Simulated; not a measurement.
A relaxation computed with an electronic-structure code, from input to last step.

```yaml
crystal:
  lattice:
    - [4.2217249685, 0.0, 0.0]
    - [0.0, 4.2217249685, 0.0]
    - [0.0, 0.0, 4.2217249685]
  atoms:
    - { symbol: Ag, position: [0.5, 0.0, 0.0] }
    - { symbol: Ag, position: [0.0, 0.5, 0.0] }
    - { symbol: Ag, position: [0.0, 0.0, 0.5] }
    - { symbol: F, position: [0.0, 0.0, 0.0] }
basis:
  ecutwfc: 420
kpoints:
  mp_grid: { grid: [4, 4, 4] }
hamiltonian:
  xc: pbe
scf:
  occupations: { method: gaussian, width: 0.1 }
  lower_state_search: "off"
output:
  forces: true
  stress: true
  eigenvalues: true
relax:
  adjacent_minimum: "off"
  f_tol: 0.04
  max_steps: 70
  cell: { stress_tol: 0.4 }
```

```bash
dft run input.yaml --threads 1 --pin off --max-ram 2560MiB --backend cpu --events-out ev --progress --plain --runs-dir out
```

The calculation used DFT PBE, scalar-relativistic, plane waves, PAW.

Of 8 frames 8 are shown, positions in Å and forces in eV/Å; the SCF threshold varies from step to step. Steps run on the plane waves of an earlier cell, with a Pulay correction in the pressure. The basis is chosen afresh for the last frame, the zero of the energies, and at times for earlier ones too; energy and pressure step there, also at an unchanged geometry. Here that happened at step 5 (-28 meV/atom, 1.7 GPa); the frames before carry an error of that size.

```xyz
4
Lattice="4.2217 0.0000 0.0000 0.0000 4.2217 0.0000 0.0000 0.0000 4.2217" Properties=species:S:1:pos:R:3:forces:R:3 pbc="T T T" step=1 free_energy_over_end_meV_per_atom=372.98 pressure_GPa=23.50
Ag    2.1109    0.0000    0.0000    0.0000    0.0000    0.0000
Ag    0.0000    2.1109    0.0000    0.0000    0.0000    0.0000
Ag    0.0000    0.0000    2.1109    0.0000    0.0000    0.0000
F     0.0000    0.0000    0.0000    0.0000    0.0000    0.0000
4
Lattice="4.4275 0.0000 0.0000 0.0000 4.4275 0.0000 0.0000 0.0000 4.4275" Properties=species:S:1:pos:R:3:forces:R:3 pbc="T T T" step=2 free_energy_over_end_meV_per_atom=104.16 pressure_GPa=8.42
Ag    2.2138    0.0000    0.0000    0.0000    0.0000    0.0000
Ag    0.0000    2.2138    0.0000    0.0000    0.0000    0.0000
Ag    0.0000    0.0000    2.2138    0.0000    0.0000    0.0000
F     0.0000    0.0000    0.0000    0.0000    0.0000    0.0000
4
Lattice="4.5615 0.0000 0.0000 0.0000 4.5615 0.0000 0.0000 0.0000 4.5615" Properties=species:S:1:pos:R:3:forces:R:3 pbc="T T T" step=3 free_energy_over_end_meV_per_atom=41.21 pressure_GPa=2.22
Ag    2.2807    0.0000    0.0000    0.0000    0.0000    0.0000
Ag    0.0000    2.2807    0.0000    0.0000    0.0000    0.0000
Ag    0.0000    0.0000    2.2807    0.0000    0.0000    0.0000
F     0.0000    0.0000    0.0000    0.0000    0.0000    0.0000
4
Lattice="4.6135 0.0000 0.0000 0.0000 4.6135 0.0000 0.0000 0.0000 4.6135" Properties=species:S:1:pos:R:3:forces:R:3 pbc="T T T" step=4 free_energy_over_end_meV_per_atom=35.82 pressure_GPa=0.23
Ag    2.3068    0.0000    0.0000    0.0000    0.0000    0.0000
Ag    0.0000    2.3068    0.0000    0.0000    0.0000    0.0000
Ag    0.0000    0.0000    2.3068    0.0000    0.0000    0.0000
F     0.0000    0.0000    0.0000    0.0000    0.0000    0.0000
4
Lattice="4.6135 0.0000 0.0000 0.0000 4.6135 0.0000 0.0000 0.0000 4.6135" Properties=species:S:1:pos:R:3:forces:R:3 pbc="T T T" step=5 free_energy_over_end_meV_per_atom=7.60 pressure_GPa=1.94
Ag    2.3068    0.0000    0.0000    0.0000    0.0000    0.0000
Ag    0.0000    2.3068    0.0000    0.0000    0.0000    0.0000
Ag    0.0000    0.0000    2.3068    0.0000    0.0000    0.0000
F     0.0000    0.0000    0.0000    0.0000    0.0000    0.0000
4
Lattice="4.6681 0.0000 0.0000 0.0000 4.6681 0.0000 0.0000 0.0000 4.6681" Properties=species:S:1:pos:R:3:forces:R:3 pbc="T T T" step=6 free_energy_over_end_meV_per_atom=1.77 pressure_GPa=0.59
Ag    2.3341    0.0000    0.0000    0.0000    0.0000    0.0000
Ag    0.0000    2.3341    0.0000    0.0000    0.0000    0.0000
Ag    0.0000    0.0000    2.3341    0.0000    0.0000    0.0000
F     0.0000    0.0000    0.0000    0.0000    0.0000    0.0000
4
Lattice="4.6951 0.0000 0.0000 0.0000 4.6951 0.0000 0.0000 0.0000 4.6951" Properties=species:S:1:pos:R:3:forces:R:3 pbc="T T T" step=7 free_energy_over_end_meV_per_atom=1.56 pressure_GPa=0.02
Ag    2.3475    0.0000    0.0000    0.0000    0.0000    0.0000
Ag    0.0000    2.3475    0.0000    0.0000    0.0000    0.0000
Ag    0.0000    0.0000    2.3475    0.0000    0.0000    0.0000
F     0.0000    0.0000    0.0000    0.0000    0.0000    0.0000
4
Lattice="4.6951 0.0000 0.0000 0.0000 4.6951 0.0000 0.0000 0.0000 4.6951" Properties=species:S:1:pos:R:3:forces:R:3 pbc="T T T" step=8 free_energy_over_end_meV_per_atom=0.00 pressure_GPa=0.02
Ag    2.3475    0.0000    0.0000    0.0000    0.0000    0.0000
Ag    0.0000    2.3475    0.0000    0.0000    0.0000    0.0000
Ag    0.0000    0.0000    2.3475    0.0000    0.0000    0.0000
F     0.0000    0.0000    0.0000    0.0000    0.0000    0.0000
```

The start puts this composition into another compound's structure type, which needn't suit it. The cell swells from 18.8 to 25.9 Å³ an atom, so the end can be far from any stable crystal. At the end the space group is Pm-3m (tolerance 0.05 Å).

The run took 15 s on 1 thread of Arm Neoverse V2 (shared host), peak memory 0.35 GiB.

The k mesh is coarse. Spin polarisation was left out, and a magnetic state may lie lower.